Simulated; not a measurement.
Theory: DFT PBE, scalar-relativistic, plane waves, PAW. Settings: cutoff 420 eV, Γ-centred meshes spaced at most about 0.3 Å⁻¹, and about 0.25 Å⁻¹ or finer for metals (2π included), Gaussian smearing. Spin is collinear in cells that carry moments; the others ran without spin or lost their moments.

All energies are static (0 K, no zero-point motion).

Question: Order these relaxed structures of Yb2SF4 by energy, lowest first, with the energy over the lowest of them.
1. (no moments) Space group P-4m2 (No. 115), tetragonal, a = 3.510 Å, c = 8.339 Å. Yb is surrounded by 8 F at 2.37–2.50 Å and 2 S at 3.12 Å; S has 4 F at 2.87 Å, 4 Yb at 3.12 Å and 4 S at 3.51 Å; F on a site of symmetry 2mm is surrounded by 4 Yb at 2.50 Å, 4 F at 2.59 Å and 2 S at 2.87 Å; F on a site of symmetry -4m2 has 4 Yb at 2.37 Å and 8 F at 2.48–2.59 Å; 1 more site not described.
2. (parallel moments up to 0.4 μB) Space group P4mm (No. 99), tetragonal, a = 5.269 Å, c = 4.399 Å. Yb has 2 F at 2.17–2.22 Å, 2 F at 2.63 Å and 2 S at 2.76 Å; S is surrounded by 2 F at 2.17–2.23 Å and 4 Yb at 2.76 Å; around F on a site of symmetry 4mm lie 2 S at 2.17–2.23 Å; F on a site of symmetry 2mm has 2 Yb at 2.17–2.22 Å; 1 more site not described.
3. (parallel moments up to 0.5 μB) Space group P-4m2 (No. 115), tetragonal, a = 3.510 Å, c = 8.321 Å. Yb has 8 F at 2.37–2.50 Å and 2 S at 3.11 Å; S has 4 F at 2.87 Å, 4 Yb at 3.11 Å and 4 S at 3.51 Å; around F on a site of symmetry 2mm lie 4 Yb at 2.50 Å, 4 F at 2.58 Å and 2 S at 2.87 Å; around F on a site of symmetry -4m2 lie 4 Yb at 2.37 Å and 8 F at 2.48–2.58 Å; 1 more site not described.
4. (parallel moments up to 0.7 μB) Space group P-3m1 (No. 164), trigonal, a = 3.972 Å, c = 9.823 Å. Around Yb lie 1 F at 1.95 Å, 3 F at 2.30 Å and 3 S at 2.95 Å; around S lie 6 Yb at 2.95 Å and 6 F at 3.07 Å; F on its first site is surrounded by 3 Yb at 2.30 Å, 3 F at 2.89 Å and 3 S at 3.07 Å; F on its second site is surrounded by 1 Yb at 1.95 Å.

Answer: 3 (0 meV/atom), 1 (13 meV/atom), 4 (95 meV/atom), 2 (172 meV/atom). Counting F or S atoms around Yb (for each partner element, those within 1.25 times its shortest distance or 1.15 times the sum of covalent radii, where it is the nearest in units of that sum or under 1.3; a plus sign parts groups by distance over the sum of covalent radii): cell 3 has Yb 10; cell 1 has Yb 10; cell 4 has Yb 1+6; cell 2 has Yb 4+2. All come from invented guesses.

The k mesh leaves some 4 meV/atom of noise in the energy of each metallic cell. No dispersion correction is applied, so the spacing and binding between layers, chains or molecules are poorly described (P-3m1), and this can change margins and order among such cells. In such compounds of Yb a zero gap at this level may well be an artefact, since no Hubbard U is applied. The magnetic state reached may not be the lowest. Cells relaxed within their symmetry can be saddle points. Some types were kept out of the candidates beforehand, so the set may lack a known form.
